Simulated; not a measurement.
A set of 12 reactions (hydrogen abstraction), with CCSD(T)/CBS values in kJ/mol:

| reaction | ΔE |
| --- | --- |
| `Cl[SiH2]S[SiH](Cl)Cl` + Cl• → `Cl[SiH]S[SiH](Cl)Cl`• + HCl | -49.6 |
| `Cl[SiH2]S[SiH](Cl)Cl` + H• → `Cl[SiH]S[SiH](Cl)Cl`• + H₂ | -59.7 |
| `[Cl][AlH][Cl]` + `F[C](F)F`• → `[Cl][Al][Cl]`• + `FC(F)F` | -108.2 |
| `Cl[SiH2][S][GeH2][Cl]` + H• → `Cl[SiH][S][GeH2][Cl]`• + H₂ | -59.3 |
| `CCC` + Cl• → `C[CH]C`• + HCl | -3.4 |
| `O[SiH]([SiH3])Cl` + `[SiH3]`• → `O[Si]([SiH3])Cl`• + SiH₄ | -9.8 |
| `[NH2][GeH2][NH2]` + H• → `[NH][GeH2][NH2]`• + H₂ | 32.6 |
| `N[SiH3]` + F• → `N[SiH2]`• + H–F | -193.1 |
| `N[SiH3]` + `[SiH3]`• → `N[SiH2]`• + SiH₄ | -4.0 |
| `C[SiH](F)[SeH]` + `[SiH3]`• → `C[Si](F)[SeH]`• + SiH₄ | 5.1 |
| `C[SiH](F)[SeH]` + `[OH]`• → `C[Si](F)[SeH]`• + H₂O | -117.5 |
| `CO[SiH](C)O` + `[SiH3]`• → `CO[Si](C)O`• + SiH₄ | 16.4 |

Gas-phase electronic energies from the program, PBE0-D4/def2-TZVP geometries. CCSD(T)/CBS is the MP2 limit (def2-TZVPP, def2-QZVPP) plus CCSD(T) − MP2 in def2-TZVPP, frozen cores. This one scheme is used for every species, atoms too. Functionals use def2-TZVPP. B3LYP here is the variant with VWN-RPA as its local correlation; programs differ in this. Open shells (•) are unrestricted, without spin–orbit coupling. Spin–orbit coupling would lower the free atoms: a little for Cl, F. For Ge, Se outer-core shells are correlated without core-valence functions, so the limit isn't a true one: a few kJ/mol of doubt a bond, and 10 to 20 or more in all where bonds break to atoms. Scalar relativity is left out up to krypton. Each species was taken in one conformer, which may not be the lowest.

Question: Give the mean, mean absolute and largest difference (level minus CCSD(T)/CBS, kJ/mol) for: PBE-D4, B3LYP-D4, ωB97X-V, r2SCAN, PBE0, B3LYP, HF/def2-TZVPP, MP2/def2-TZVPP, CCSD/def2-TZVPP, CCSD(T)/def2-TZVPP, HF/def2-QZVPP, MP2/def2-QZVPP, HF/CBS(def2), MP2/CBS(def2). (Estimate.)

Answer: The calculation gave: 
| level | mean | mean absolute | largest |
| --- | --- | --- | --- |
| PBE-D4 | -13.3 | 13.3 | -28.8 |
| B3LYP-D4 | -6.1 | 8.3 | -19.0 |
| ωB97X-V | 3.5 | 6.0 | 15.5 |
| r2SCAN | -8.9 | 10.3 | -23.6 |
| PBE0 | -4.3 | 4.6 | -15.5 |
| B3LYP | -6.6 | 8.6 | -21.1 |
| HF/def2-TZVPP | 27.2 | 31.1 | 109.9 |
| MP2/def2-TZVPP | 2.1 | 9.1 | 28.1 |
| CCSD/def2-TZVPP | 5.3 | 6.9 | 20.2 |
| CCSD(T)/def2-TZVPP | 3.0 | 3.9 | 12.3 |
| HF/def2-QZVPP | 26.5 | 30.4 | 108.0 |
| MP2/def2-QZVPP | 0.1 | 10.0 | 30.8 |
| HF/CBS(def2) | 26.4 | 30.3 | 107.8 |
| MP2/CBS(def2) | -0.9 | 11.1 | 33.0 |

The largest T1 diagnostic in the set is 0.015, for `N[SiH2]`• (customary mark 0.045).

CCSD(T)/CBS is a level of theory with its own doubt, and the functionals carry their triple-zeta basis error, so these figures describe this set and don't rank the functionals.

Wall-clock times of runs on species here (2 to 13 atoms): PBE-D4/def2-TZVPP single point (27 runs), 0.1 to 15 s each on 2 to 4 threads, plus one NVIDIA H100 GPU for 4 of the runs; wB97X-V/def2-TZVPP single point (27 runs), 0.15 to 35 s each on 2 to 4 threads, plus one NVIDIA H100 GPU for 4 of the runs; CCSD(T)/def2-TZVPP single point (27 runs), 0.1 s to 6.4 min each on 2 to 4 threads, plus one NVIDIA H100 GPU for 7 of the runs; PBE0-D4/def2-TZVP vibrational analysis (21 runs), 0.15 s to 3.2 min each on 2 to 4 threads, plus one NVIDIA H100 GPU for one of the runs. They ran on AMD EPYC 7R13 or Arm Neoverse V2 (where recorded). Some hosts and some GPUs were shared with other jobs. The program was a development build.
